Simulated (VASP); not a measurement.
MgF2 (fluorite): gaps by functional in VASP

```xyz
3
Lattice="0.0000 2.4613 2.4613 2.4613 0.0000 2.4613 2.4613 2.4613 0.0000" Properties=species:S:1:pos:R:3 pbc="T T T"
Mg    0.0000    0.0000    0.0000
F     1.2307    1.2307    1.2307
F     3.6920    3.6920    3.6920
```

All runs share this cell. Band v is the last that the valence electrons fill when counted band by band, and c is the next. A negative gap between them is a band overlap, as in a metal.

```csv
level,gap (eV),least direct gap (eV),pressure (GPa)
PBE,6.45,7.13,4.4
r²SCAN,7.29,7.98,-1.4
LDA,6.14,6.83,-7.7
PBEsol,6.28,6.96,0.1
```

Run times: 4 timed runs behind this (inputs of 3 atoms) needed 28 s to 1.7 min of wall time each, on one MPI rank of Intel Xeon Platinum 8488C. The hosts were shared with other jobs, which can slow a run.
